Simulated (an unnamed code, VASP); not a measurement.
# Al27TeN26 (Te_N): VASP beside the unnamed code

Wanted: the spread between two codes on one cell, functional and k mesh. The cell is taken from a series of runs on this material, whose earlier steps may have relaxed, scaled, displaced or heated it; both programs get it as it stands.

Program: the unnamed code. Level of theory: plane waves, with VASP 6.6.1 beside it; r2SCAN. Results are calculated unless marked as measured.

## Step 1: The structure

The cell holds 54 atoms: 27 Al, 26 N and 1 Te. Cell: a = 9.269 Å, b = 9.269 Å, c = 9.269 Å, α = 60.0°, β = 60.0°, γ = 60.0°. It derives from AlN (AlN (F-43m)). Nearest the centre at fractional (0.417, 0.417, 0.417): Te54 at 0.01 Å, Al15 at 2.33 Å, Al23 at 2.33 Å, Al17 at 2.34 Å, Al14 at 2.34 Å, N38 at 3.15 Å, N39 at 3.15 Å, N46 at 3.15 Å.

Coordinates:

```cif
data_structure
_symmetry_space_group_name_H-M 'P 1'
_symmetry_Int_Tables_number 1
_cell_length_a 9.2690
_cell_length_b 9.2690
_cell_length_c 9.2690
_cell_angle_alpha 60.000
_cell_angle_beta 60.000
_cell_angle_gamma 60.000
_cell_volume 563.10
loop_
_atom_site_label
_atom_site_type_symbol
_atom_site_fract_x
_atom_site_fract_y
_atom_site_fract_z
_atom_site_occupancy
Al1 Al 0.99955 0.00040 0.99950 1
Al2 Al 0.99920 0.00009 0.33355 1
Al3 Al 0.99957 0.00043 0.66704 1
Al4 Al 0.99920 0.33448 0.99916 1
Al5 Al 0.99921 0.33448 0.33355 1
Al6 Al 0.99835 0.33337 0.66741 1
Al7 Al 0.99957 0.66795 0.99952 1
Al8 Al 0.99834 0.66832 0.33246 1
Al9 Al 0.99832 0.66835 0.66743 1
Al10 Al 0.33360 0.00009 0.99915 1
Al11 Al 0.33359 0.00010 0.33355 1
Al12 Al 0.33251 0.99920 0.66741 1
Al13 Al 0.33360 0.33448 0.99916 1
Al14 Al 0.31350 0.31438 0.31345 1
Al15 Al 0.31390 0.31475 0.72430 1
Al16 Al 0.33251 0.66832 0.99829 1
Al17 Al 0.31388 0.72524 0.31383 1
Al18 Al 0.33249 0.66840 0.66747 1
Al19 Al 0.66708 0.00043 0.99953 1
Al20 Al 0.66745 0.99920 0.33247 1
Al21 Al 0.66748 0.99917 0.66744 1
Al22 Al 0.66746 0.33337 0.99830 1
Al23 Al 0.72435 0.31475 0.31385 1
Al24 Al 0.66753 0.33335 0.66748 1
Al25 Al 0.66747 0.66835 0.99828 1
Al26 Al 0.66751 0.66840 0.33244 1
Al27 Al 0.66647 0.66732 0.66642 1
N28 N 0.08363 0.08450 0.08358 1
N29 N 0.08378 0.08467 0.41541 1
N30 N 0.08356 0.08441 0.74973 1
N31 N 0.08379 0.41633 0.08375 1
N32 N 0.07563 0.41788 0.41697 1
N33 N 0.07575 0.41789 0.75688 1
N34 N 0.08355 0.75063 0.08351 1
N35 N 0.07573 0.75781 0.41697 1
N36 N 0.08354 0.75063 0.74972 1
N37 N 0.41545 0.08467 0.08374 1
N38 N 0.41701 0.07651 0.41696 1
N39 N 0.41703 0.07661 0.75688 1
N40 N 0.41702 0.41788 0.07558 1
N41 N 0.41712 0.41800 0.75669 1
N42 N 0.41702 0.75781 0.07569 1
N43 N 0.41711 0.75763 0.41707 1
N44 N 0.41708 0.75072 0.74981 1
N45 N 0.74977 0.08441 0.08351 1
N46 N 0.75692 0.07661 0.41698 1
N47 N 0.74977 0.08439 0.74973 1
N48 N 0.75693 0.41789 0.07571 1
N49 N 0.75674 0.41800 0.41708 1
N50 N 0.74986 0.41794 0.74982 1
N51 N 0.74977 0.75063 0.08349 1
N52 N 0.74985 0.75072 0.41704 1
N53 N 0.74986 0.75070 0.74982 1
Te54 Te 0.41630 0.41720 0.41626 1
```

## Step 2: unnamed code: single point, r2SCAN

The unnamed code runs on its PAW soft_1 files.

A single point takes one fixed geometry, so differences don't come from the geometry; what else differs is listed under the comparison.

File input.yaml:

```yaml
crystal:
  checkpoint: "../qp1.relax.run"
  host: checkpoint
basis:
  ecutwfc: 500
  xc_grid: 2
hamiltonian:
  xc: r2scan
  pseudopotentials: { kind: paw, paw: { folder: soft_1 } }
kpoints:
  mp_grid: { grid: [2, 2, 2], shift: [0.5, 0.5, 0.5] }
scf:
  occupations: { method: fermi_dirac, width: 0.01 }
  max_iter: 100
output:
  forces: true
  eigenvalues: true
  charged_corrections: { defect_position: [0.416667, 0.416667, 0.416667] }
checkpoint:
  read: "../qp1.relax.run"
  write: "../qp1.point_neutral.run"
  compress: false
  write_wavefunctions: false
  write_every: 100000
magnetization:
  spin_polarized: true
  initial_magnetization: 1
  spin_locking: { lock_magnetization: hard }
```

Command:

```bash
$ dft run input.yaml --threads 4 --pin off --max-ram 7536MiB --backend cpu --events-out ev --progress --plain --runs-dir out
```

Numbers of over 12 decimals in the logs are rounded to 6 here.

What it wrote:

```text
Warning: at least one further symmetry operation maps every atom of the structure, as the run holds it, onto an atom to within 2.25e-5 (fractional), and is not used: no operation is sought that the atoms, as the run holds them, miss by more than 2.00e-5, twice crystal.symmetry.tolerance (1.0e-5). The run uses 1 unitary operations. The run imposes no operation that its atoms and lattice do not hold. Figures that only  [...]
Warning: This run holds its total moment fixed (magnetization.spin_locking.lock_magnetization: hard) and mixes its density by anderson or broyden (scf.mixing.algorithm, typed or taken by auto). Slabs with a fixed moment have converged under broyden above another state at the same moment, at the default mixing steps and at smaller ones, and under scf.lower_state_search: standard, light or off a state that such a mixer [...]
checkpoint.read: neither the saved density nor the saved orbitals are used: the state is of another total charge, and does not settle where this run's electrons and spins go. The run starts from its atoms. Which states do: the manual's quickstart, A charge series.
crystal.checkpoint: the structure is that of <dir>, a `relax` run, at its step 8: its result, under r2scan at a charge of 1 e; 54 atoms read, 0 with a starting moment; this deck's charge is 0 e; no density is read with it (checkpoint.read); crystal.structure_sha256 for this input is
Engine: dft, x86_64-unknown-linux-gnu
Pseudopotentials: kind: paw
Pseudopotential: Al, paw, valence charge 3, recommended cutoff 500 eV (meta_gga), soft_1/Al.paw
Pseudopotential: N, paw, valence charge 5, recommended cutoff 500 eV (meta_gga), soft_1/N.paw
Pseudopotential: Te, paw, valence charge 16, recommended cutoff 500 eV (meta_gga), soft_1/Te.paw
Functional definition: r2SCAN
  parameter k0 = 0.174
  parameter k1 = 0.065
  parameter a1 = 4.9479
  exchange = r2scan_x(k0 = k0, k1 = k1, a1 = a1)
  correlation = r2scan_c
Crystal: 54 atoms, lattice volume = 563.102 Å³
Basis set: ecut = 500 eV, 14331 PW (Γ), exchange–correlation on 144×144×144 points (8 copies of the dense FFT grid, shifted against one another)
Bands: 168, of which v1, the nominal top of the filled ones, is band 114 counted from 1 (113 counted from 0)
Symmetry: 1 space group operations
Space group: P1 (ITA 1), of the structure as read, at distance tolerance 8.3e-5 Å
Magnetic group: BNS 1.1 (UNI 1), of the structure as read, at distance tolerance 8.3e-5 Å
k-points: 4 of 8 (time reversal used)
Non-local potential: Al, projectors of the file, l = 0: 2, l = 1: 2, l = 2: 1
Non-local potential: N, projectors of the file, l = 0: 2, l = 1: 2, l = 2: 1
Non-local potential: Te, projectors of the file, l = 0: 2, l = 1: 2, l = 2: 2, l = 3: 1
PAW form: soft (Blöchl's): semilocal exchange-correlation on the pseudo side does not see the compensation charge
PAW frozen core: Al, regenerated for the run's functional (the file was generated under x = pbe(κ = 0.804, μ = 0.219515), c = pbe(β = 0.066725))
PAW frozen core: N, regenerated for the run's functional (the file was generated under x = pbe(κ = 0.804, μ = 0.219515), c = pbe(β = 0.066725))
PAW frozen core: Te, regenerated for the run's functional (the file was generated under x = pbe(κ = 0.804, μ = 0.219515), c = pbe(β = 0.066725))
PAW one-centre angular grid: Al, 302 points (default); XC on 160 Gauss nodes
PAW one-centre angular grid: N, 302 points (default); XC on 160 Gauss nodes
PAW one-centre angular grid: Te, 590 points (default); XC on 160 Gauss nodes
Initial density: superposition of atomic densities (chi_scale 0.1, normalization cell, long waves kept (reshape's long-wave potential 0.27 eV rms))
Starting moments: Σ|m| = 1 μB on 54 of 54 sites
Initial wavefunctions: pseudopotential atomic-orbital guess
Functional: x = r2scan, c = r2scan; τ floored in thin density (d = 2e-4 eV/Å³)
[...]
atom  10  N      0.35050930     0.00544765     0.00484759
  atom  11  Al     0.10165757    -0.05611665     0.19346898
  atom  12  N     -0.11970107    -0.32107071     0.03003240
  atom  13  Al    -0.11389595     0.17417116    -0.11280374
  atom  14  N     -0.03169853    -0.10751855    -0.03204279
  atom  15  Al     0.10170206     0.19243345    -0.05555399
  atom  16  N     -0.12030715     0.03011486    -0.31976379
  atom  17  Al    -0.08672318    -0.02020938    -0.02059638
  atom  18  N      0.02279939    -0.03578150    -0.03582149
  atom  19  Al     0.51699427     0.08372099     0.08455690
  atom  20  N     -0.44259655     0.17321620     0.17269606
  atom  21  Al     0.15118405    -0.45677031     0.15079956
  atom  22  N      0.00553042     0.35177094     0.00545053
  atom  23  Al    -0.05617803     0.10102981     0.19394600
  atom  24  N     -0.31967105    -0.12041452     0.02929043
  atom  25  Al     0.15102775     0.15093309    -0.45581990
  atom  26  N      0.00519856     0.00408537     0.35124520
  atom  27  Al    -0.41139191    -0.41074761    -0.41187810
  atom  28  Te    -0.00083526    -0.00139900    -0.00318336
  atom  29  Al     0.37206410     0.37202839    -0.28021193
  atom  30  N     -0.11377607    -0.11324153     0.21481731
  atom  31  Al    -0.05524841     0.19374030     0.10102000
  atom  32  N     -0.31990683     0.02973456    -0.12049128
  atom  33  Al     0.37184019    -0.28017492     0.37260112
[...]
atom  47  Al     0.11859462    -0.10535797     0.11769978
  atom  48  N     -0.11117478     0.04636997    -0.11056080
  atom  49  Al    -0.02078344    -0.02050960    -0.08700977
  atom  50  N     -0.03485861    -0.03564399     0.02256082
  atom  51  Al     0.11868544     0.11806574    -0.10525696
  atom  52  N     -0.11100575    -0.10973105     0.04680725
  atom  53  Al     0.03219144     0.03189136     0.03165127
  atom  54  N      0.01487487     0.01362809     0.01512179
  max |Σ_I F_I| component: 4.50e-3 eV/Å
--- Band table (eV; the first three rows and the last of 8) ---
  k-point 0 ↑: bands = [... 110 lower, 7.6864, 8.0317, 8.0320, 11.4314, 11.7942, 11.7943, 12.0949, 12.7710, ... 50 higher]
  k-point 1 ↑: bands = [... 110 lower, 7.3241, 7.7820, 7.8937, 11.0858, 11.9442, 12.0460, 12.5116, 12.7477, ... 50 higher]
  k-point 2 ↑: bands = [... 110 lower, 7.3239, 7.7820, 7.8940, 11.0858, 11.9442, 12.0459, 12.5115, 12.7478, ... 50 higher]
  k-point 3 ↓: bands = [... 110 lower, 7.3349, 7.7934, 7.9025, 11.4192, 12.3387, 12.3889, 12.8909, 13.0800, ... 50 higher]
```

The job ended after 2.3 min (4 threads of Intel Xeon Platinum 8259CL at 2.50GHz (Skylake/Cascade Lake), shared host; peak memory 3 GiB).

## Step 3: VASP: single point, r2SCAN

The same cell, functional, mesh and smearing now go to VASP, with its own data sets.

Lines of VASP's logs that name or quote its potential files are left out.

File INCAR:

```
SYSTEM = Al27TeN26
PREC = Accurate
ENCUT = 580
EDIFF = 1E-06
NELM = 200
ISMEAR = -1
SIGMA = 0.01
LREAL = Auto
ALGO = Normal
METAGGA = R2SCAN
LASPH = .TRUE.
NBANDS = 152
ISPIN = 2
MAGMOM = 0 0 0 0 0 0 0 0 0 0 0 0 0 0.01 0.01 0 0.01 0 0 0 0 0 0.01 0 0 0 0 0.01 0.01 -0 0.01 0 -0 -0 -0 -0 0.01 0 -0 0 0 -0 0 0 -0 -0 -0 -0 0 0 -0 0 0 0
LORBIT = 11
LWAVE = .FALSE.
LCHARG = .FALSE.
ISIF = 2
ISYM = 0
NUPDOWN = 1
GGA_COMPAT = .FALSE.
LMIXTAU = .TRUE.
KPAR = 4
```

File POSCAR:

```
Al27TeN26
1.0
    0.0000000000      6.5541898631      6.5541898631
    6.5541898631      0.0000000000      6.5541898631
    6.5541898631      6.5541898631      0.0000000000
Al N Te
27 26 1
Direct
    0.9995457536      0.0003986080      0.9995005010
    0.9991979474      0.0000868900      0.3335529007
    0.9995716777      0.0004293675      0.6670371570
    0.9992015024      0.3344795806      0.9991562498
    0.9992068352      0.3344775830      0.3335541829
    0.9983476576      0.3333663001      0.6674101801
    0.9995690342      0.6679455910      0.9995237818
    0.9983377517      0.6683216820      0.3324649480
    0.9983228732      0.6683453163      0.6674268401
    0.3335981532      0.0000868900      0.9991526949
    0.3335918637      0.0001036832      0.3335466112
    0.3325126129      0.9991968786      0.6674095125
    0.3335994354      0.3344775830      0.9991615827
    0.3134965471      0.3143797055      0.3134512946
    0.3138981007      0.3147509997      0.7243009038
    0.3325102005      0.6683216820      0.9982924992
    0.3138793225      0.7252419101      0.3138340700
    0.3324872940      0.6683950833      0.6674682945
    0.6670824096      0.0004293675      0.9995264252
    0.6674547650      0.9991968786      0.3324673604
    0.6674827036      0.9991700380      0.6674374511
    0.6674554326      0.3333663001      0.9983024052
    0.7243461562      0.3147509997      0.3138528482
    0.6675254954      0.3333483638      0.6674802429
    0.6674720926      0.6683453163      0.9982776207
    0.6675135470      0.6683950833      0.3324420415
    0.6664685404      0.6673190923      0.6664232879
    0.0836266352      0.0844967297      0.0835813827
    0.0837815992      0.0846719410      0.4154087260
    0.0835550804      0.0844071657      0.7497253804
    0.0837916051      0.4163281258      0.0837463526
    0.0756292999      0.4178844847      0.4169701939
    0.0757509408      0.4178859278      0.7568821614
    0.0835508231      0.7506297104      0.0835055706
    0.0757342648      0.7578109700      0.4169730329
    0.0835363859      0.7506319966      0.7497235571
    0.4154539785      0.0846719410      0.0837363467
    0.4170080074      0.0765079915      0.4169627550
    0.4170301266      0.0766084410      0.7568759417
    0.4170154464      0.4178844847      0.0755840474
    0.4171242623      0.4179983907      0.7566919846
    0.4170182854      0.7578109700      0.0756890123
    0.4171127432      0.7576338867      0.4170674906
    0.4170844268      0.7507181104      0.7498092331
    0.7497706328      0.0844071657      0.0835098279
    0.7569211942      0.0766084410      0.4169848742
    0.7497711896      0.0843921500      0.7497259371
    0.7569274138      0.4178859278      0.0757056883
    0.7567372372      0.4179983907      0.4170790098
    0.7498635335      0.4179362180      0.7498182810
    0.7497688096      0.7506319966      0.0834911334
    0.7498544856      0.7507181104      0.4170391742
    0.7498621779      0.7507015354      0.7498169254
    0.4163046275      0.4172005494      0.4162593750
```

File KPOINTS:

```
Points of the shifted mesh
8
Reciprocal
 0.2500000000  0.2500000000  0.2500000000 1
 0.2500000000  0.2500000000  0.7500000000 1
 0.2500000000  0.7500000000  0.2500000000 1
 0.2500000000  0.7500000000  0.7500000000 1
 0.7500000000  0.2500000000  0.2500000000 1
 0.7500000000  0.2500000000  0.7500000000 1
 0.7500000000  0.7500000000  0.2500000000 1
 0.7500000000  0.7500000000  0.7500000000 1
```

The projector-augmented-wave data sets are Al, N and Te (PBE family, release 64).

Command:

```bash
$ mpirun -np 8 vasp_std
```

What it wrote:

```text
[banner, memory and clock lines left out]
running    8 mpi-ranks, on    1 nodes
[...]
|                                                                             |
|           W    W    AA    RRRRR   N    N  II  N    N   GGGG   !!!           |
|           W    W   A  A   R    R  NN   N  II  NN   N  G    G  !!!           |
|           W    W  A    A  R    R  N N  N  II  N N  N  G       !!!           |
|           W WW W  AAAAAA  RRRRR   N  N N  II  N  N N  G  GGG   !            |
|           WW  WW  A    A  R   R   N   NN  II  N   NN  G    G                |
|           W    W  A    A  R    R  N    N  II  N    N   GGGG   !!!           |
|                                                                             |
|     For optimal performance we recommend to set                             |
|       NCORE = 2 up to number-of-cores-per-socket                            |
|     NCORE specifies how many cores store one orbital (NPAR=cpu/NCORE).      |
|     This setting can greatly improve the performance of VASP for DFT.       |
[...]
|                                                                             |
|     You enforced a specific xc type in the INCAR file but a different       |
|     [... a line on the potential file left out ...]
|     I HOPE YOU KNOW WHAT YOU ARE DOING!                                     |
|                                                                             |

 LDA part: xc-table for (None), standard interpolation
 POSCAR, INCAR and KPOINTS ok, starting setup
[...]
entering main loop
       N       E                     dE             d eps       ncg     rms          rms(c)
DAV:   1     0.847289858974E+03    0.84729E+03   -0.11027E+05  4864   0.145E+03
DAV:   2    -0.528016499977E+03   -0.13753E+04   -0.13097E+04  5968   0.292E+02
DAV:   3    -0.637573237175E+03   -0.10956E+03   -0.10855E+03  5896   0.890E+01
DAV:   4    -0.639235915674E+03   -0.16627E+01   -0.16573E+01  5752   0.115E+01
[...]
DAV:  19    -0.523816030477E+03   -0.23102E-04   -0.10281E-04  5792   0.277E-02    0.218E-02
DAV:  20    -0.523816028824E+03    0.16538E-05   -0.39783E-06  4808   0.704E-03    0.183E-02
DAV:  21    -0.523816029299E+03   -0.47571E-06   -0.73942E-06  5392   0.979E-03
   1 F= -.52381603E+03 E0= -.52381603E+03  d E =-.219187E-08  mag=     1.0000
```

Parts of OUTCAR (step 3):

```text
  FREE ENERGIE OF THE ION-ELECTRON SYSTEM (eV)
  ---------------------------------------------------
  free  energy   TOTEN  =      -523.8160292994 eV

  energy  without entropy=     -523.8160292972  energy(sigma->0) =     -523.81602930

 magnetization (x)
# of ion       s       p       d       tot
------------------------------------------
    1        0.001   0.003   0.000   0.004
    2        0.000   0.004   0.000   0.004
    3        0.001   0.003   0.000   0.004
    4        0.000   0.004   0.000   0.004
    5        0.000   0.005   0.000   0.005
    6        0.001   0.003   0.000   0.004
    7        0.001   0.003   0.000   0.004
    8        0.001   0.003   0.000   0.004
    9        0.001   0.003   0.000   0.004
   10        0.000   0.004   0.000   0.004
   11        0.000   0.005   0.000   0.005
   12        0.001   0.003   0.000   0.004
   13        0.000   0.005   0.000   0.005
[...]
--------------------------------------------------
tot          0.080   0.081   0.003   0.164
```

The run ends at a pressure of 9.42 GPa, with forces up to 0.74 eV/Å.

## Step 4: Comparison

Known differences besides the potentials themselves: VASP starts from the moments at which the unnamed code ended; VASP keeps PBE cores, the unnamed code makes them for the functional; the data sets hold 227 valence electrons in the unnamed code (on its PAW soft_1 files) and 217 in VASP; the cutoff is 500 eV in the unnamed code and 580 eV in VASP (PREC = Accurate, projectors in real space). Total energies have different zeros and are not compared.

The two programs side by side:

```csv
quantity,unnamed code,VASP,difference
"total moment, fixed by the input (μB)",1.00,1.00,0.00
```

Forces on 9 of the 54 atoms, those with the largest forces and the largest differences (eV/Å; atoms numbered as in POSCAR):

```csv
atom,"unnamed code x, y, z","VASP x, y, z"
Al2,"0.085, 0.084, 0.518","0.080, 0.080, 0.517"
Al4,"0.083, 0.518, 0.085","0.080, 0.519, 0.081"
Al10,"0.517, 0.084, 0.085","0.517, 0.080, 0.080"
Al14,"-0.411, -0.411, -0.412","-0.425, -0.425, -0.425"
Al15,"0.372, 0.372, -0.280","0.381, 0.377, -0.284"
Al17,"0.372, -0.280, 0.373","0.380, -0.286, 0.380"
Al23,"-0.280, 0.373, 0.375","-0.284, 0.378, 0.381"
N32,"0.351, 0.005, 0.005","0.366, 0.004, 0.003"
N38,"0.006, 0.352, 0.005","0.004, 0.366, 0.004"
```

The forces differ by 5.1 meV/Å r.m.s., which is 2.5 % of the r.m.s. force of 0.199 eV/Å (both taken over all components).

## Step 5: What came out

```json
{
  "r.m.s. force difference (single point, r2SCAN)": "5.1 meV/Å"
}
```

The r.m.s. force difference is 5.1 meV/Å (single point, r2SCAN), within the 12 meV/Å picked in this series as the mark of a large difference. The data sets hold unlike numbers of valence electrons (227 in the unnamed code and 217 in VASP), so part of the differences may come from the potentials. Such differences can come from data sets, numerical settings and the points named under the comparisons, not from the functional's error against experiment.

[Lines on the potential files, build, host, timing and source positions are cut from VASP's logs without a mark.]

[Logs are printed without paths, hosts, clocks, repeated set-up lines and the standing remarks that a program may print on its own settings, such as how far it seeks lower states.]

[Hosts, paths, dates, database ids (printed as entryN), source tags and the programs' standing remarks are cut or masked in the printed files.]

[VASP runs that did not converge can be left out without a line of their own.]
